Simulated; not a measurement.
CrSi₆Mo₂ (C222) at 2 levels of theory

One geometry, relaxed with PBE; plane waves with PAW potentials, scalar-relativistic. No spin polarisation. Gaps are the least over mesh and band path; pressure is positive in compression.

```
Cr Si Mo
1.0
     2.26922   -3.96603    0.00000
     2.26922    3.96603    0.00000
     0.00000    0.00000    6.52407
Cr Si Mo
1 6 2
Cartesian
  2.2692 0.0000 3.2620
  1.1356 0.6411 1.1239
  2.2692 -2.6796 3.2620
  1.1356 -0.6411 5.4002
  3.4028 -0.6411 1.1239
  2.2692 2.6796 3.2620
  3.4028 0.6411 5.4002
  1.1346 1.9830 5.4262
  1.1346 -1.9830 1.0979
```

```csv
level,cutoff (eV),k mesh,gap (eV),pressure (GPa)
PBE,420,10×10×6,0.08,0.0
```

**Question.** What comes out on the same cell with r2SCAN?

**Answer.**
```csv
level,cutoff (eV),k mesh,gap (eV),pressure (GPa)
r2SCAN,500,10×10×6,0.22,-4.2
```

Another cell of CrSi6Mo2 relaxed alike, in Immm, lies 23 meV/atom lower, so this cell isn't the stable form at this level.

The cell was found from a structure generator's guess, not taken from experiment.

Run times: 4 of the runs behind this (inputs of 9 atoms) needed 66 s to 3.1 min of wall time each, on 4 threads of Arm Neoverse N1 or Intel Xeon Platinum 8259CL (Skylake/Cascade Lake). The hosts were shared, so the times are rough. The program was a development build.
